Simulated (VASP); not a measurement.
Write the native input for VASP 6.6.1 that does the following.

```
Task                   : relaxation of cell and atoms
Functional             : PBEsol
Dispersion             : D4
Potentials or basis    : VASP PAW PBE potentials, release 64 (S, W_sv, Se)
Cutoff                 : 600 eV
k mesh                 : 12 × 12 × 1
Occupations            : gaussian, width 0.03 eV
Spin                   : no spin polarisation
Dipole correction      : no
Further INCAR settings : ALGO = Normal; EDIFF = 1e-06; IBRION = 2; EDIFFG = -0.005; NSW = 60; ISIF = 3
```

The structure of WSeS lies in POSCAR:

```
WSeS
1.0
    3.2400000000      0.0000000000      0.0000000000
   -1.6200000000      2.8059223100      0.0000000000
    0.0000000000      0.0000000000     19.2000000000
S W Se
1 1 1
Direct
    0.6666670000      0.3333330000      0.4166666700
    0.3333330000      0.6666670000      0.4963541700
    0.6666670000      0.3333330000      0.5833333300
```

The cell was built by a generator and needn't be a form met in nature.

These files were run (other wordings do the same):

INCAR

```
SYSTEM = WSeS
PREC     = Accurate       ! precision mode
ENCUT    = 600            ! plane-wave cutoff, eV
EDIFF    = 1E-6           ! SCF threshold, eV
ISMEAR   = 0              ! smearing method
SIGMA    = 0.03           ! smearing width, eV
LREAL    = .False.        ! projectors in reciprocal space
LASPH    = .True.         ! aspherical terms in the spheres
NELM     = 120            ! most SCF steps
ALGO     = Normal         ! electronic algorithm
ISIF     = 3              ! what is computed and relaxed
LWAVE    = .False.        ! write WAVECAR
LCHARG   = .False.        ! write CHGCAR
GGA      = PS             ! functional
IVDW     = 13             ! dispersion correction
IBRION   = 2              ! ionic algorithm
NSW      = 60             ! ionic steps
EDIFFG   = -0.005         ! ionic threshold
LATTICE_CONSTRAINTS= .TRUE. .TRUE. .FALSE.
KPAR     = 2
```

KPOINTS

```
Automatic mesh
0
Gamma
  12 12 1
  0 0 0
```

Potentials or basis: VASP PAW PBE potentials, release 64 (S, W_sv, Se).

The run is started by

```console
$ cat potpaw_PBE.64/S/POTCAR potpaw_PBE.64/W_sv/POTCAR potpaw_PBE.64/Se/POTCAR > POTCAR
$ mpirun -np 2 vasp_std > vasp.out
```

Results of the run:

```
Relaxed volume                         : 56.44 Å³/atom
Relaxed cell                           : a = 3.191 Å, b = 3.191 Å, c = 19.200 Å, α = 90.00°, β = 90.00°, γ = 120.00°
Space group after relaxing (to 0.05 Å) : P3m1 (No. 156)
Energy gained by relaxing              : 9.1 meV/atom
Ionic steps                            : 16
Largest force after relaxing           : 0.004 eV/Å
Band gap on the k mesh                 : 1.80 eV, indirect (least direct gap 1.90 eV)
Dispersion energy per atom             : -0.185 eV
```

Caveat: the PAW data sets were made with another functional, which shifts forces and pressure a little; spin-orbit coupling is left out, which moves the levels of the heavy elements.

It took 4.8 min on 2 MPI ranks on Intel(R) Xeon(R) Platinum 8488C (Sapphire Rapids), with other jobs on the host, peak memory 0.41 GiB a rank.
